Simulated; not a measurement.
**VN**

The cell (2 atoms) is VN as a test cell of our own (not relaxed).

```yaml
crystal:
  lattice:
    - [0.00000, 2.07000, 2.07000]
    - [2.07000, 0.00000, 2.07000]
    - [2.07000, 2.07000, 0.00000]
  atoms:
    - { symbol: V, position: [0.00000, 0.00000, 0.00000] }
    - { symbol: N, position: [0.49045, 0.50674, 0.52011] }
```

Site labels below count the atoms in this order, from 1.

These are results of DFT, PBE+U, PAW (an earlier, harder data set), plane waves, scalar-relativistic, not measurements.

- Hubbard term (Dudarev form): U − J = 3 eV on V d
- Plane-wave cutoff: 870 eV
- k-point mesh: 5×5×5 (Γ-centred)
- Occupations: cold (Marzari–Vanderbilt) smearing, 0.1 eV
- Valence electrons: 18

Moments by site are taken inside atomic spheres; the rest lies between them.

A static U favours moments and orbital order; the result depends on U and need not be the measured state. With one magnetic atom in the cell its copies can only be parallel; orders in a larger cell may lie lower. “Lowest” counts the states that runs reported: inside its search one run met a state 7.1 meV/atom lower still, and didn't report it as its result.

The mesh is too coarse to rank close states of a metal with certainty: differences of some tens of meV/atom may change, at times in sign.

States within about 5 meV/atom are too close for this mesh, smearing and search to settle their order. Only collinear orders within this cell were tried; the true ground state may need a larger cell. No run without spin polarisation was made.

The standard search can try other orders and fillings too, with no guarantee of the lowest state. With a search on, the program may also reshape the start on open shells. Ends within 0.2 meV/atom and 0.1 μB count as one state.

Q: Which state comes out lowest among 3 converged runs with various starts and settings? Give the order and the site moments.

A: Spin-polarised, site moments V1 1.48 μB, total 1.90 μB per cell. It was reached from: standard search for lower states [V1 1.00 μB].

Time and hardware: the PBE+U single point behind this (2 atoms in its input) took 56 s on 2 threads (processor not recorded). The program was a development build.
